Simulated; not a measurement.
## Ti2Si3: from a guess to a relaxed structure

Theory: DFT PBE, scalar-relativistic, plane waves, PAW. Cutoff 420 eV, Gaussian smearing, Γ-centred meshes. Cell and atoms relax first on a coarse mesh and then on a finer one. In between, the cell is made exact in the group found at 0.06 Å. In metals the finer mesh still leaves noise of several meV/atom or more. The steps can't lower the symmetry of their start. No spin polarisation in the relaxation; trial moments died out in a coarse test.

Recipe of this trial structure of Ti2Si3: random cell by space group and Wyckoff sites (P4mm, No. 99). The dimensions are guesses.

```cif
data_structure
_symmetry_space_group_name_H-M 'P4mm'
_symmetry_Int_Tables_number 99
_cell_length_a 4.1791
_cell_length_b 4.1791
_cell_length_c 5.2385
_cell_angle_alpha 90.000
_cell_angle_beta 90.000
_cell_angle_gamma 90.000
_cell_volume 91.49
loop_
_atom_site_label
_atom_site_type_symbol
_atom_site_symmetry_multiplicity
_atom_site_Wyckoff_symbol
_atom_site_fract_x
_atom_site_fract_y
_atom_site_fract_z
_atom_site_occupancy
Ti1 Ti 2 c 0.00000 0.50000 0.15547 1
Si1 Si 1 a 0.00000 0.00000 0.35568 1
Si2 Si 2 c 0.00000 0.50000 0.73536 1
```

Energies over the elements count from the elements' standard structures at the same level, with no fitted energy shifts.

Q: Describe the relaxed structure.

A: The symmetry stays P4mm (No. 99). The volume per atom shrinks by 0.9 %, from 18.3 to 18.1 Å³. The shortest distance goes from 2.20 Å (Ti–Si) to 2.45 Å (Si–Si). The energy falls by about 0.46 eV/atom (the start's value is from the coarse mesh). Conventional cell: a = 4.116 Å, c = 5.355 Å. Ti has 3 Si at 2.53–2.57 Å, 1 Si at 2.79 Å and 4 Ti at 2.91 Å; Si on a site of symmetry 4mm has 4 Si at 2.45 Å and 4 Ti at 2.53 Å; around Si on a site of symmetry 2mm lie 2 Si at 2.45 Å, 1 Ti at 2.57 Å, 1 Ti at 2.79 Å and 4 Si at 2.91 Å.

```cif
data_structure
_symmetry_space_group_name_H-M 'P4mm'
_symmetry_Int_Tables_number 99
_cell_length_a 4.1158
_cell_length_b 4.1158
_cell_length_c 5.3547
_cell_angle_alpha 90.000
_cell_angle_beta 90.000
_cell_angle_gamma 90.000
_cell_volume 90.71
loop_
_atom_site_label
_atom_site_type_symbol
_atom_site_symmetry_multiplicity
_atom_site_Wyckoff_symbol
_atom_site_fract_x
_atom_site_fract_y
_atom_site_fract_z
_atom_site_occupancy
Ti1 Ti 2 c 0.00000 0.50000 0.16447 1
Si1 Si 1 a 0.00000 0.00000 0.43842 1
Si2 Si 2 c 0.00000 0.50000 0.68499 1
```

Q: Give its energy and gap.

A: The energy over the elements is +0.34 eV/atom and the gap on the 10×10×8 mesh of the 5-atom cell is 0 eV (a metal).

A positive value: parting into the elements would lower its energy.

The last run used Gaussian smearing of 0.10 eV. A structure relaxed within its symmetry needn't be a true minimum. In all, the 3 runs took 3.9 min on 1 thread of Intel(R) Xeon(R) Processor @ 2.50GHz (Skylake/Cascade Lake) (shared host). Another cell of Ti2Si3 relaxed alike, in P-3m1, lies 0.81 eV/atom lower, so this cell isn't the stable form at this level.
